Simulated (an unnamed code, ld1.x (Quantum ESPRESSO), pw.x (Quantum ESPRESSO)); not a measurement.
pw.x on fcc Re: one setting changed

Potential: norm-conserving RRKJ (Kleinman–Bylander form), ld1.x (Quantum ESPRESSO) 7.5, PBE; core [Xe] 4f14, reference 5d4 6s0 6p0; waves: 6p (bound, empty): rc 2.25 bohr; 5d (bound): rc 1.60 bohr; 6s (bound, empty): rc 1.90 bohr; local part: the s channel; core correction: a·sin(br)/r model core, default radius (core density twice the valence density); rho0 0.001.

The reference run (k-mesh 14³, cutoffs 85/340 Ry, Fermi–Dirac 0.01 Ry, mixing_beta 0.4, conv_thr 1e-9, no spin) gives 5.27 GPa at 14.996 Å³/atom, where all-electron LAPW gives 0.45 GPa. This run, with its own iteration cap, changes tot_charge to -2, a wrong or extreme entry chosen on purpose.

```
&control
  calculation='scf', prefix='x', pseudo_dir='./', outdir='./tmp', tstress=.true., disk_io='none'
/
&system
  ibrav=0, nat=1, ntyp=1, ecutwfc=85, ecutrho=340, nbnd=11,
  occupations='smearing', smearing='fd', degauss=0.01, tot_charge=-2
/
&electrons
  conv_thr=1e-09, mixing_beta=0.4, electron_maxstep=70
/
ATOMIC_SPECIES
Re 1.0 Re.UPF
CELL_PARAMETERS angstrom
  0.00000000 1.95725981 1.95725981
  1.95725981 0.00000000 1.95725981
  1.95725981 1.95725981 0.00000000
ATOMIC_POSITIONS crystal
Re 0.0000 0.0000 0.0000
K_POINTS automatic
14 14 14 0 0 0
```

```bash
pw.x < Re.scf.in > Re.scf.out
```

How does the run end?

It converges in 16 iterations; the free energy moves by +37.16 eV/atom and the pressure by +481.01 GPa. The cell is charged against a uniform background, so energy and pressure depend on the zero of the potential and are not those of the crystal.

```
Message from routine setup:
     using ibrav=0 with symmetry is DISCOURAGED, use correct ibrav instead
     lattice parameter (alat)  =       5.2307  a.u.
     unit-cell volume          =     101.1980 (a.u.)^3
     number of electrons       =         9.00
     number of Kohn-Sham states=           11
     kinetic-energy cutoff     =      85.0000  Ry
     charge density cutoff     =     340.0000  Ry
     scf convergence threshold =      1.0E-09
     Exchange-correlation= PBE
     number of k points=   104  Fermi-Dirac smearing, width (Ry)=  0.0100
     iteration #  1     ecut=    85.00 Ry     beta= 0.40
     total energy              =     -30.75197418 Ry
     estimated scf accuracy    <       3.66947084 Ry
     iteration #  2     ecut=    85.00 Ry     beta= 0.40
     total energy              =     -30.56239228 Ry
     estimated scf accuracy    <       0.57992421 Ry
     iteration #  3     ecut=    85.00 Ry     beta= 0.40
     total energy              =     -30.69383140 Ry
     estimated scf accuracy    <       0.00471442 Ry
     [... 10 iterations left out ...]
     iteration # 14     ecut=    85.00 Ry     beta= 0.40
     total energy              =     -30.71663845 Ry
     estimated scf accuracy    <       0.00000005 Ry
     iteration # 15     ecut=    85.00 Ry     beta= 0.40
     total energy              =     -30.71663846 Ry
     estimated scf accuracy    <       0.00000002 Ry
     iteration # 16     ecut=    85.00 Ry     beta= 0.40
     the Fermi energy is    20.1956 ev
!    total energy              =     -30.71663847 Ry
     estimated scf accuracy    <          1.6E-10 Ry
     smearing contrib. (-TS)   =      -0.00279126 Ry
     The total energy is F=E-TS. E is the sum of the following terms:
     one-electron contribution =      19.32588584 Ry
     hartree contribution      =       0.70368328 Ry
     xc contribution           =     -20.37340079 Ry
     ewald contribution        =     -30.37001555 Ry
     convergence has been achieved in  16 iterations
          total   stress  (Ry/bohr**3)                   (kbar)     P=     4862.82
     Message from routine punch:
     Nothing written, as per user request (disk_io='none')
```

The run took about 26 s on one core of a shared host (Neoverse-V1, 32 threads, 247 GiB, load 14).
